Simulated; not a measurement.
Computed with DFT PBE, scalar-relativistic, plane waves, PAW. Settings: cutoff 420 eV, Γ-centred meshes spaced at most about 0.3 Å⁻¹, and about 0.25 Å⁻¹ or finer for metals (2π included), Gaussian smearing. Collinear spin in cells that started with moments and kept them past the coarse steps, no spin elsewhere.

All energies are static (0 K, no zero-point motion). All come from trial cells, and lower structures may exist.

Task: These unrelaxed guesses for LuPdO2 are each relaxed within their symmetry. Order them by the energy at which they end, lowest first.
A.

Space group P4/mmm (No. 123). a = 3.711 Å, b = 3.711 Å, c = 3.906 Å, α = 90.00°, β = 90.00°, γ = 90.00°
| atom | site | symmetry | x | y | z |
| --- | --- | --- | --- | --- | --- |
| Lu | 1c | 4/mmm | 0.5000 | 0.5000 | 0.0000 |
| Pd | 1a | 4/mmm | 0.0000 | 0.0000 | 0.0000 |
| O | 2e | mmm. | 0.5000 | 0.0000 | 0.5000 |

B.

Space group P4/mmm (No. 123). a = 3.246 Å, b = 3.246 Å, c = 5.945 Å, α = 90.00°, β = 90.00°, γ = 90.00°
```json
{"atom": "Lu", "site": "1a", "symmetry": "4/mmm", "x": "0.0000", "y": "0.0000", "z": "0.0000"}
{"atom": "Pd", "site": "1d", "symmetry": "4/mmm", "x": "0.5000", "y": "0.5000", "z": "0.5000"}
{"atom": "O", "site": "2h", "symmetry": "4mm", "x": "0.5000", "y": "0.5000", "z": "0.1453"}
```

C.

Space group R-3m:H (No. 166). a = 4.772 Å, b = 4.772 Å, c = 10.605 Å, α = 90.00°, β = 90.00°, γ = 120.00°
```csv
atom,site,symmetry,x,y,z
Lu,3b,-3m,0.3333,0.6667,0.1667
Pd,3a,-3m,0.0000,0.0000,0.0000
O,6c,3m,0.3333,0.6667,0.0085
```

Result: B (ends in P4/mmm, 0 meV/atom), C (ends in R-3m, 77 meV/atom), A (ends in P4/mmm, 0.44 eV/atom).

In P4/mmm at 13.6 Å³/atom, P4/mmm at 11.9 Å³/atom an odd number of electrons in the primitive cell allows no gap without spin; a larger cell or a magnetic state could open one. The magnetic state reached may not be the lowest. Cells relaxed within their symmetry can be saddle points. Some candidate types were left out of the draw beforehand, so a known form may be missing.

Run times: 3 of the runs behind this (PBE cell relaxation; inputs of 4 atoms) took 56 s to 10 min of wall time each, on one thread of Intel Xeon 6975P-C (Granite Rapids). Launch command: `dft run input.yaml --threads 1 --pin off --max-ram 2560MiB --backend cpu --events-out ev --progress --plain --runs-dir out`. The hosts were shared with other jobs. The program was a development build.
